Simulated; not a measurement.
Theory: DFT PBE, scalar-relativistic, plane waves, PAW. Settings: cutoff 420 eV, Γ-centred meshes spaced at most about 0.3 Å⁻¹, and about 0.25 Å⁻¹ or finer for metals (2π included), Gaussian smearing. No spin polarisation.

Each guess is relaxed in cell and atoms at zero pressure, on a coarse mesh first where it starts far from rest and then on a converged one. The steps can't lower the symmetry of the start, but it can rise. Energies are static (0 K, no zero-point motion).

Two unrelaxed guesses for Ga₂GeO₃:

A.

```xyz
6
Lattice="3.3428 0.0000 0.0000 0.0000 3.3428 0.0000 0.0000 0.0000 7.3781" Properties=species:S:1:pos:R:3 pbc="T T T"
Ga    0.0000    1.6714    5.4339
Ga    1.6714    0.0000    1.9441
Ge    0.0000    0.0000    0.0000
O     1.6714    1.6714    0.0000
O     0.0000    1.6714    2.8295
O     1.6714    0.0000    4.5486
```

B.

```xyz
6
Lattice="4.7397 0.0000 0.0000 -2.3699 4.1047 0.0000 0.0000 0.0000 5.2563" Properties=species:S:1:pos:R:3 pbc="T T T"
Ga    0.0000    2.7365    0.8999
Ga    2.3699    1.3682    4.3564
Ge    0.0000    0.0000    2.6281
O     2.3699    0.0000    2.6281
O    -1.1849    2.0524    2.6281
O     1.1849    2.0524    2.6281
```

Question: Where do they end, and which end is lower?

Answer: B ends lower, by 78 meV/atom. A: P-4m2 at 13.7 Å³/atom → P-4m2 at 12.1 Å³/atom; B: P-3m1 at 17.0 Å³/atom → P6/mmm at 12.2 Å³/atom. Counting O atoms around Ga and Ge (those within 1.25 times the shortest such distance or 1.15 times the sum of covalent radii; the shortest distance is added where it is long for a bond), the end of A has Ga 5, Ge 4 and the end of B has Ga 6, Ge 6 from 2.8 Å. End of A. Conventional cell: a = 3.072 Å, c = 7.704 Å. Ga has 1 O at 2.04 Å and 4 O at 2.21 Å; Ge is surrounded by 4 O at 2.17 Å; O on a site of symmetry -4m2 has 4 Ge at 2.17 Å; 1 more site not described. End of B. Conventional cell: a = 5.506 Å, c = 2.789 Å. Around Ga lie 6 O at 2.11 Å; around Ge lie 6 O at 2.75 Å and 2 Ge at 2.79 Å; O has 4 Ga at 2.11 Å, 2 Ge at 2.75 Å and 6 O at 2.75–2.79 Å.

Ends held by symmetry can be saddle points.
